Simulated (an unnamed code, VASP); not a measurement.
# Cd2SeS (CuAu-ordered zincblende type (invented)) in two plane-wave programs

One calculation is typed for both programs; each brings its own data sets. How far apart do they land? The cell is generated by rule, not measured, and may not be a known phase. The cell is taken from a series of runs on this material, whose earlier steps may have relaxed, scaled, displaced or heated it; both programs get it as it stands.

Program: the unnamed code. Level of theory: plane waves, with VASP 6.6.1 beside it; PBE. Results are calculated unless marked as measured.

## Step 1: The starting structure

The structure is tetragonal, space group P-4m2 (No. 115). The conventional cell has a = 4.288 Å, b = 4.288 Å, c = 6.054 Å, α = 90.00°, β = 90.00°, γ = 90.00°. Nearest to S lie 4 Cd at 2.58 Å. Nearest to Se lie 4 Cd at 2.67 Å. Cd has 2 S at 2.58 Å and 2 Se at 2.67 Å nearest. Farther neighbours and most contacts between anions are not listed.

## Step 2: unnamed code: relaxation of cell and atoms, PBE, pair 1

The unnamed code runs on its default PAW (the set named soft_2) files.

The relaxed volume is the usual yardstick between codes: in a stiff, nearly cubic crystal its relative difference is about their pressure difference at one cell divided by the bulk modulus.

Contents of input.yaml:

```yaml
crystal:
  lattice:
    - [4.2875434585, 0.0, 0.0]
    - [0.0, 4.2875434585, 0.0]
    - [0.0, 0.0, 6.0543513326]
  atoms:
    - { symbol: S, position: [0.0, 0.0, 0.0] }
    - { symbol: Se, position: [0.5, 0.5, 0.5] }
    - { symbol: Cd, position: [0.0, 0.5, 0.2379895273] }
    - { symbol: Cd, position: [0.5, 0.0, 0.7620104727] }
kpoints:
  mp_grid: { grid: [6, 6, 6] }
hamiltonian:
  xc: pbe
scf:
  occupations: { method: fixed }
output:
  forces: true
  stress: true
  eigenvalues: true
relax:
  adjacent_minimum: "off"
  f_tol: 0.001
  max_steps: 60
  cell: { stress_tol: 0.01 }
```

The run is started by

```bash
> dft run input.yaml --threads 2 --pin off --max-ram 5120MiB --backend cpu --events-out ev --progress --plain --runs-dir out
```

Numbers of over 12 decimals in the logs are rounded to 6 here.

What it wrote:

```text
Engine: dft, x86_64-unknown-linux-gnu
Pseudopotentials: kind: paw
Pseudopotential: S, paw, valence charge 6, recommended cutoff 420 eV (normal), S.paw
Pseudopotential: Se, paw, valence charge 16, recommended cutoff 420 eV (normal), Se.paw
Pseudopotential: Cd, paw, valence charge 20, recommended cutoff 420 eV (normal), Cd.paw
Functional definition: PBE
  parameter kappa = 0.804
  parameter beta = 0.066725
  exchange = pbe_x(kappa = kappa, mu = beta*pi^2/3)
  correlation = pbe_c(beta = beta)
Crystal: 4 atoms, lattice volume = 111.297 Å³
Basis set: ecut = 420 eV, 2173 PW (Γ), exchange–correlation on 60×60×90 points (8 copies of the dense FFT grid, shifted against one another)
Bands: 38, of which v1, the nominal top of the filled ones, is band 31 counted from 1 (30 counted from 0)
Symmetry: 8 space group operations
Space group: P-4m2 (ITA 115), of the structure as read, at distance tolerance 4.8e-5 Å
k-points: 40 of 216 (time reversal used)
Non-local potential: S, projectors of the file, l = 0: 2, l = 1: 2, l = 2: 2
Non-local potential: Se, projectors of the file, l = 0: 2, l = 1: 2, l = 2: 3, l = 3: 1
Non-local potential: Cd, projectors of the file, l = 0: 3, l = 1: 2, l = 2: 2, l = 3: 1
PAW form: soft (Blöchl's): semilocal exchange-correlation on the pseudo side does not see the compensation charge
PAW one-centre angular grid: S, 110 points (default); XC on 64 Gauss nodes
PAW one-centre angular grid: Se, 590 points (default); XC on 64 Gauss nodes
PAW one-centre angular grid: Cd, 590 points (default); XC on 64 Gauss nodes
Initial density: superposition of atomic densities (neutral atoms: chi_scale 0, normalization atom), corrected by the library's trained network
Initial wavefunctions: pseudopotential atomic-orbital guess
Functional: x = pbe(κ = 0.804, μ = 0.219515), c = pbe(β = 0.066725)
SCF iter   1: F=—  HF=-22882.597567 eV  |F-HF|=—  |Δ(HF+E_count)|=         —  Δρ=8.36e-4  dr2=1.54e-3  ethr=1.77e-3  ⟨swp⟩=4.9  Hψ=4846  notcnv=0  defer=189
preconditioner: auto → Resta (q_TF=auto, 2.475 Å⁻¹)  ε∞=4.2  [insulator: Δε(μ)=0.698 eV  Ē_g=11.718 eV  n_scr=28 (ndim 8)  ℏωp=21.1 eV  f_vac=0.184  ε∞_Penn≈4.2]
SCF iter   2: F=—  HF=-22882.598653 eV  |F-HF|=—  |Δ(HF+E_count)|=   1.09e-3  Δρ=4.42e-4  dr2=3.87e-4  ethr=2.48e-6  ⟨swp⟩=2.0  Hψ=2640  notcnv=0  defer=200
SCF iter   3: F=—  HF=-22882.598707 eV  |F-HF|=—  |Δ(HF+E_count)|=   5.36e-5  Δρ=1.70e-4  dr2=3.45e-5  ethr=6.23e-7  ⟨swp⟩=2.0  Hψ=2418  notcnv=0  defer=198
SCF iter   4: F=—  HF=-22882.598827 eV  |F-HF|=—  |Δ(HF+E_count)|=   1.21e-4  Δρ=8.41e-5  dr2=9.89e-6  ethr=5.56e-8  ⟨swp⟩=2.0  Hψ=2345  notcnv=0  defer=125
SCF iter   5: F=—  HF=-22882.598845 eV  |F-HF|=—  |Δ(HF+E_count)|=   1.77e-5  Δρ=3.18e-5  dr2=1.67e-6  ethr=1.60e-8  ⟨swp⟩=2.0  Hψ=2147  notcnv=0  defer=170
SCF iter   6: F=—  HF=-22882.598846 eV  |F-HF|=—  |Δ(HF+E_count)|=   1.05e-6  Δρ=1.06e-5  dr2=1.21e-7  ethr=2.70e-9  ⟨swp⟩=2.0  Hψ=2344  notcnv=0  defer=175
SCF iter   7: F=-22882.598846 eV  HF=-22882.598846 eV  |F-HF|=5.44e-9  |Δ(HF+E_count)|=   1.76e-7  Δρ=5.17e-6  dr2=2.81e-8  ethr=1.61e-10  ⟨swp⟩=9.6  Hψ=7586  notcnv=0
SCF 1 converged in 7 iterations: F = -22882.598846 eV  dr2 = 2.81e-8
  greatest PAW one-centre occupation: 1.000 electrons in one spin orbital (limit 2), on the Cd atom at site 3 (counted from 0), in its partial waves of l = 0
relax step   1: F+E_penalty+E_count = -22882.59884623 eV  Δ(F+E_penalty+E_count) = +0.000e0 eV  max|allowed force component| = 5.345e-4 eV/Å  Δτ_max = 0.0000 Å  P = +0.003 GPa  Ω = 111.297 Å³  (7 SCF iters, dr2 threshold 1.00e-7 eV, accepted)
[...]
relax step   2: F+E_penalty+E_count = -22882.59884671 eV  Δ(F+E_penalty+E_count) = -4.771e-7 eV  max|allowed force component| = 5.001e-4 eV/Å  Δτ_max = 0.0001 Å  P = -0.001 GPa  Ω = 111.306 Å³  energy of the carried Pulay correction = -1.861e-6 eV  (5 SCF iters, dr2 threshold 4.60e-10 eV, accepted)
[...]
relax step   3: F+E_penalty+E_count = -22882.59884829 eV  Δ(F+E_penalty+E_count) = -1.586e-6 eV  max|allowed force component| = 5.006e-4 eV/Å  Δτ_max = 0.0000 Å  P = -0.001 GPa  Ω = 111.306 Å³  stress off target by 4.78e-3 GPa  SCF on the basis re-selected at this cell (its energy is not comparable with the rows above)  (7 SCF iters)
basis re-selected at this cell: Δ(F+E_penalty+E_count) = -1.586e-6 eV, ΔP = -0.000 GPa vs the last step (what re-selecting the basis moved, of the pressure what is left beyond the Pulay correction that the steps carried, after the strain that the cell walked since its last selection, with what the two solves' SCF thresholds leave and, on support functions, any second-order correction that the steps lacked; it is no m [...]
SCF converged after 7 iterations
Free energy (F): -22882.598848 eV
Harris-Foulkes:  -22882.598848 eV  (|F-HF|=7.28e-12)
Internal energy: -22882.598848 eV  (E = F + TS)
E sigma→0 (E₀):  -22882.598848 eV
Fermi energy:    6.544103 eV
--- Per-component energies (eV) ---
  E_band       = -1433.091717
  E_kinetic    = 1233.579292
  E_local      = -10703.779974  (includes V_loc(G=0)·N_el)
  E_nonlocal   = -500.002533
  E_hartree    = 5015.928418
  E_xc         = -553.904347
  E_vxc        = -627.621819  (∫ρ·V_xc dr)
  E_paw        = -10678.749121  (= ΣΔE_a)
  E_vpaw       = -867.122961  (= ΣTr[D̂ρ^β])
  E_aug_tail   = -0.000575  (compensation charges beyond the density's cutoff)
  E_ewald      = -6695.670009
  E_smearing   = -0.000000  (= −TS)
  E_closure    = -0.000000  (closes the sum)
  Σ components = -22882.598848   (vs F -22882.598848, Δ=0.00e0)
--- Forces (eV/Å), atoms counted from 1 ---
  atom   1  S      0.00000000     0.00000000    -0.00000000
  atom   2  Se     0.00000000     0.00000000    -0.00000000
  atom   3  Cd    -0.00000000    -0.00000000     0.00050061
  atom   4  Cd    -0.00000000    -0.00000000    -0.00050061
  max |Σ_I F_I| component: 2.78e-17 eV/Å
--- Stress (GPa, compression-positive) ---
       -0.004079       0.000000       0.000000
        0.000000      -0.004079       0.000000
        0.000000       0.000000       0.004778
  P = ⅓ Tr σ = -0.0011 GPa (-0.011 kbar)
--- Band table (eV; the first three rows and the last of 40) ---
  k-point 0: bands = [... 27 lower, 4.7807, 6.5001, 6.5441, 6.5441, 7.2547, 9.9516, 10.4805, 12.7494, ... 3 higher]
  k-point 1: bands = [... 27 lower, 4.8713, 5.8319, 6.4107, 6.4107, 7.9791, 10.0460, 10.5070, 12.4108, ... 3 higher]
  k-point 2: bands = [... 27 lower, 5.1135, 5.1135, 6.0872, 6.0872, 8.9689, 10.1810, 10.6095, 11.7247, ... 3 higher]
  k-point 39: bands = [... 27 lower, 4.4070, 4.4929, 4.4929, 4.5651, 11.4800, 11.4800, 11.7952, 11.8773, ... 3 higher]
--- Relaxed structure (2 steps of the walk, 2 accepted, 1 SCFs on fresh bases) ---
  F+E_penalty+E_count = -22882.59884829 eV   max|allowed force component| = 5.006e-4 eV/Å   (the final SCF, on the basis selected at the relaxed cell)
  cell:  # Å, volume = 111.3061 Å³
    - [4.287100, 0.0, 0]
    - [0.0, 4.287100, 0.0]
    - [0, 0.0, 6.056083]
  atoms:
    - { symbol: S, position: [0, 0.0, 0.0] }
    - { symbol: Se, position: [0.5, 0.5, 0.500000] }
    - { symbol: Cd, position: [0, 0.5, 0.237972] }
    - { symbol: Cd, position: [0.5, 0.0, 0.762028] }
```

It took 33 s on 2 threads of Intel Xeon Platinum 8259CL at 2.50GHz (Skylake/Cascade Lake), shared host; peak memory 0.52 GiB.

The column dr2 measures how far the density is from self-consistency, as an energy; F and HF (Harris–Foulkes) agree once it is small.

## Step 3: VASP: relaxation of cell and atoms, PBE, pair 1

The same cell, functional and mesh now go to VASP, with its own data sets.

Lines of VASP's logs that name or quote its potential files are left out.

Contents of INCAR:

```
SYSTEM = Cd2SeS
PREC = Accurate
ENCUT = 500
EDIFF = 1E-07
NELM = 120
ISMEAR = 0
SIGMA = 0.01
LREAL = .FALSE.
ALGO = Normal
GGA = PE
NBANDS = 24
LORBIT = 11
LWAVE = .FALSE.
LCHARG = .FALSE.
ISIF = 3
IBRION = 2
NSW = 80
EDIFFG = -0.005
LASPH = .TRUE.
GGA_COMPAT = .FALSE.
NELMIN = 4
EFERMI = MIDGAP
KPAR = 2
```

Contents of POSCAR:

```
Cd2SeS
1.0
    4.2875430000      0.0000000000      0.0000000000
    0.0000000000      4.2875430000      0.0000000000
    0.0000000000      0.0000000000      6.0543510000
S Se Cd
1 1 2
Direct
    0.0000000000      0.0000000000      0.0000000000
    0.5000000000      0.5000000000      0.5000000000
    0.0000000000      0.5000000000      0.2379895054
    0.5000000000      0.0000000000      0.7620104946
```

Contents of KPOINTS:

```
Automatic mesh
0
Gamma
6 6 6
0 0 0
```

PAW data sets: S, Se and Cd (PBE family, release 64).

The run is started by

```bash
> mpirun -np 2 vasp_std
```

What it wrote:

```text
[banner, memory and clock lines left out]
running    2 mpi-ranks, on    1 nodes
 distrk:  each k-point on    1 cores,    2 groups
 distr:  one band on    1 cores,    1 groups

 POSCAR found type information on POSCAR S SeCd
 POSCAR found :  3 types and       4 ions
 LDA part: xc-table for (Slater+PW92), standard interpolation
 POSCAR, INCAR and KPOINTS ok, starting setup
 FFT: planning ... GRIDC
 FFT: planning ... GRID_SOFT
 FFT: planning ... GRID
 WAVECAR not read
 entering main loop
       N       E                     dE             d eps       ncg     rms          rms(c)
DAV:   1     0.227297747308E+03    0.22730E+03   -0.16798E+04  1920   0.130E+03
DAV:   2    -0.134338109386E+01   -0.22864E+03   -0.22168E+03  2288   0.322E+02
DAV:   3    -0.124808492549E+02   -0.11137E+02   -0.11101E+02  2256   0.707E+01
DAV:   4    -0.125667063490E+02   -0.85857E-01   -0.85826E-01  2288   0.635E+00
DAV:   5    -0.125677806778E+02   -0.10743E-02   -0.10743E-02  2336   0.675E-01    0.912E+00
DAV:   6    -0.116460517509E+02    0.92173E+00   -0.18997E+00  2448   0.132E+01    0.728E+00
DAV:   7    -0.116222969843E+02    0.23755E-01   -0.61875E-01  2208   0.419E+00    0.346E+00
DAV:   8    -0.116215068726E+02    0.79011E-03   -0.72480E-02  2328   0.268E+00    0.418E-01
DAV:   9    -0.116200774682E+02    0.14294E-02   -0.15147E-02  2448   0.133E+00    0.119E-01
DAV:  10    -0.116202919666E+02   -0.21450E-03   -0.12576E-03  2168   0.299E-01    0.856E-02
DAV:  11    -0.116204327889E+02   -0.14082E-03   -0.18182E-04  2168   0.798E-02    0.363E-02
DAV:  12    -0.116204745479E+02   -0.41759E-04   -0.50232E-05  2152   0.404E-02    0.122E-02
DAV:  13    -0.116204758289E+02   -0.12810E-05   -0.64514E-06  2512   0.155E-02    0.426E-03
DAV:  14    -0.116204764150E+02   -0.58608E-06   -0.24060E-06  2152   0.912E-03    0.239E-03
DAV:  15    -0.116204766002E+02   -0.18523E-06   -0.39845E-07  1848   0.347E-03    0.168E-03
DAV:  16    -0.116204765448E+02    0.55365E-07   -0.22578E-07  1816   0.289E-03
   1 F= -.11620477E+02 E0= -.11620477E+02  d E =-.116205E+02
 curvature:   0.00 expect dE= 0.000E+00 dE for cont linesearch  0.000E+00
 trial: gam= 0.00000 g(F)=  0.338E-08 g(S)=  0.126E-02 ort = 0.000E+00 (trialstep = 0.100E+01)
 search vector abs. value=  0.126E-02
 bond charge predicted
       N       E                     dE             d eps       ncg     rms          rms(c)
DAV:   1    -0.116360686010E+02   -0.15592E-01   -0.32795E-01  2072   0.580E+00    0.945E-01
DAV:   2    -0.116226108006E+02    0.13458E-01   -0.34984E-02  2120   0.223E+00    0.317E-01
DAV:   3    -0.116211878915E+02    0.14229E-02   -0.39185E-03  2080   0.524E-01    0.279E-01
DAV:   4    -0.116209791964E+02    0.20870E-03   -0.25498E-04  2024   0.111E-01    0.641E-02
DAV:   5    -0.116209410709E+02    0.38125E-04   -0.10429E-04  2376   0.107E-01    0.161E-02
DAV:   6    -0.116209408783E+02    0.19268E-06   -0.10987E-05  2112   0.282E-02    0.609E-03
DAV:   7    -0.116209412388E+02   -0.36057E-06   -0.65571E-07  2152   0.519E-03    0.326E-03
DAV:   8    -0.116209411444E+02    0.94443E-07   -0.82358E-08  1472   0.258E-03
   2 F= -.11620941E+02 E0= -.11620941E+02  d E =-.464600E-03
 trial-energy change:   -0.000465  1 .order   -0.000472   -0.001261    0.000318
 step:   0.7942(harm=  0.7986)  dis= 0.00001  next Energy=   -11.620974 (dE=-0.497E-03)
 bond charge predicted
       N       E                     dE             d eps       ncg     rms          rms(c)
DAV:   1    -0.116216132858E+02   -0.67205E-03   -0.13858E-02  2072   0.119E+00    0.192E-01
DAV:   2    -0.116210321638E+02    0.58112E-03   -0.15065E-03  2144   0.463E-01    0.639E-02
DAV:   3    -0.116209746210E+02    0.57543E-04   -0.16906E-04  2040   0.108E-01    0.561E-02
DAV:   4    -0.116209724631E+02    0.21579E-05   -0.10588E-05  2032   0.237E-02    0.128E-02
DAV:   5    -0.116209729950E+02   -0.53190E-06   -0.45439E-06  2384   0.225E-02    0.368E-03
DAV:   6    -0.116209734009E+02   -0.40591E-06   -0.48207E-07  2048   0.598E-03    0.128E-03
DAV:   7    -0.116209733367E+02    0.64217E-07   -0.24663E-08  1040   0.107E-03
   3 F= -.11620973E+02 E0= -.11620973E+02  d E =-.496792E-03
 curvature:  -0.40 expect dE=-0.505E-06 dE for cont linesearch -0.676E-07
 trial: gam=-0.01058 g(F)=  0.425E-06 g(S)=  0.840E-06 ort = 0.146E-04 (trialstep = 0.959E+00)
 search vector abs. value=  0.110E-05
 reached required accuracy - stopping structural energy minimisation
```

Hardware: 2 MPI ranks of AMD EPYC 9R45 (Zen 5), shared host.

From OUTCAR (step 3):

```text
ion  position               nearest neighbor table
   1  0.000  0.000  0.000-   3 2.58   4 2.58   3 2.58   4 2.58
   2  0.500  0.500  0.500-   3 2.67   4 2.67   4 2.67   3 2.67
   3  0.000  0.500  0.238-   1 2.58   1 2.58   2 2.67   2 2.67
   4  0.500  0.000  0.762-   1 2.58   1 2.58   2 2.67   2 2.67

  LATTYP: Found a simple tetragonal cell.
 ALAT       =     4.2875430000
 C/A-ratio  =     1.4120793657

 Subroutine GETGRP returns: Found  8 space group operations
 (whereof  8 operations were pure point group operations)

The static configuration has the point symmetry D_2d.

 Found     40 irreducible k-points:

   k-points           NKPTS =     40   k-points in BZ     NKDIM =     40   number of bands    NBANDS=     24

   dimension x,y,z NGX =    32 NGY =   32 NGZ =   48
   dimension x,y,z NGXF=    64 NGYF=   64 NGZF=   96

   ENCUT  =  500.0 eV  36.75 Ry    6.06 a.u.   7.82  7.82 11.04*2*pi/ulx,y,z

   NELECT =      36.0000    total number of electrons

 k-points in reciprocal lattice and weights: Automatic mesh
   0.00000000  0.00000000  0.00000000       0.005
   0.16666667  0.00000000  0.00000000       0.019
   0.33333333  0.00000000  0.00000000       0.019
   0.50000000  0.00000000  0.00000000       0.009
   0.16666667  0.16666667  0.00000000       0.019
   0.33333333  0.16666667  0.00000000       0.037
   0.50000000  0.16666667  0.00000000       0.019
   0.33333333  0.33333333  0.00000000       0.019
   0.50000000  0.33333333  0.00000000       0.019
[...]
0.50000000  0.33333333  0.50000000       0.019
   0.50000000  0.50000000  0.50000000       0.005

 average (electrostatic) potential at core
       1 -89.8598       2 -56.4472       3 -40.0073       4 -40.0073

 E-fermi :   1.0546

 k-point     1 :       0.0000    0.0000    0.0000
  band No.  band energies     occupation
    ...
     14      -1.0455      2.00000
     15      -1.0455      2.00000
     16       0.6611      2.00000
     17       0.7050      2.00000
     18       0.7050      2.00000
     19       1.4043      0.00000
     20       4.1147      0.00000
     21       4.6256      0.00000
     22       6.9144      0.00000
     23       6.9144      0.00000
    ...

 k-point     2 :       0.1667    0.0000    0.0000
  band No.  band energies     occupation
    ...
     14      -1.4395      2.00000
     15      -0.9079      2.00000
     16      -0.4413      2.00000
     17       0.3787      2.00000
     18       0.6424      2.00000
     19       2.4509      0.00000
     20       4.4646      0.00000
     21       5.2251      0.00000
     22       6.5640      0.00000
     23       7.0733      0.00000
    ...

 k-point     3 :       0.3333    0.0000    0.0000
  band No.  band energies     occupation
    ...
     14      -1.8593      2.00000
     15      -1.5599      2.00000
     16      -0.5612      2.00000
     17      -0.3558      2.00000
     18       0.4439      2.00000
     19       3.5930      0.00000
     20       4.7469      0.00000
     21       6.1047      0.00000
     22       6.5648      0.00000
     23       7.3361      0.00000
    ...

  Total       -0.0010416     -0.0010416      0.0082146      0.0000000      0.0000000      0.0000000
  in kB       -0.0149142     -0.0149142      0.1176217      0.0000000      0.0000000      0.0000000
  external PRESSURE =       0.0292644 kB  Pullay stress =       0.0000000 kB

  energy-cutoff  :      500.00
  volume of cell :      111.90
      direct lattice vectors                 reciprocal lattice vectors
     4.295066657  0.000000000  0.000000000     0.232825257  0.000000000 -0.000000000
     0.000000000  4.295066657  0.000000000     0.000000000  0.232825257  0.000000000
     0.000000000  0.000000000  6.065576327     0.000000000  0.000000000  0.164864795

 POSITION                                       TOTAL-FORCE (eV/Angst)
 -----------------------------------------------------------------------------------
      0.00000      0.00000      0.00000        -0.000000     -0.000000      0.000000
      2.14753      2.14753      3.03279        -0.000000      0.000000      0.000000
      0.00000      2.14753      1.44355         0.000000     -0.000000      0.002099
      2.14753      0.00000      4.62203        -0.000000     -0.000000     -0.002099
 -----------------------------------------------------------------------------------
    total drift:                                0.000000      0.000000     -0.000000

  FREE ENERGIE OF THE ION-ELECTRON SYSTEM (eV)
  ---------------------------------------------------
  free  energy   TOTEN  =       -11.6209733367 eV

  energy  without entropy=      -11.6209733367  energy(sigma->0) =      -11.62097334

 reached required accuracy - stopping structural energy minimisation

 total charge
# of ion       s       p       d       tot
------------------------------------------
    1        1.327   2.368   0.000   3.695
    2        1.444   2.379   0.019   3.842
    3        0.426   0.289   9.559  10.274
    4        0.426   0.289   9.559  10.274
--------------------------------------------------
tot          3.624   5.325  19.136  28.085

[... 3 further parts left out ...]
```

CONTCAR:

```
Cd2SeS
   1.00000000000000
     4.2950666567621392    0.0000000000000000    0.0000000000000000
     0.0000000000000000    4.2950666567621392    0.0000000000000000
     0.0000000000000000    0.0000000000000000    6.0655763271276966
  S               Se              Cd
     1     1     2
Direct
     0.0000000000000000    0.0000000000000000    0.0000000000000000
     0.5000000000000000    0.5000000000000000    0.5000000000000000
     0.0000000000000000    0.5000000000000000    0.2379906898423223
     0.5000000000000000    0.0000000000000000    0.7620093101576777
```

The run keeps the 8 symmetry operations of its start, so it cannot find a distortion of lower symmetry.

## Step 4: Side by side

Known differences besides the potentials themselves: fixed occupations in the unnamed code, narrow Gaussian smearing in VASP; the data sets hold 62 valence electrons in the unnamed code (on its default PAW (the set named soft_2) files) and 36 in VASP; the cutoff is 420 eV in the unnamed code and 500 eV in VASP; the unnamed code adds a Pulay correction to the stress that steers its cell, VASP none. Total energies have different zeros and are not compared.

Both answers:

```csv
quantity,unnamed code,VASP,difference
volume (Å³),111.31,111.90,-0.53 %
"edge a after relaxation, in the typed setting (Å)",4.287,4.295,-0.19 %
"edge c after relaxation, in the typed setting (Å)",6.056,6.066,-0.16 %
```

(Continued in part 2 of 2.)

[Lines on the potential files, build, host, timing and source positions are cut from VASP's logs without a mark.]

[Logs are printed without paths, hosts, clocks, repeated set-up lines and the standing remarks that a program may print on its own settings, such as how far it seeks lower states.]

[Hosts, paths, dates, database ids (printed as entryN), source tags and the programs' standing remarks are cut or masked in the printed files.]

[VASP runs that did not converge can be left out without a line of their own.]
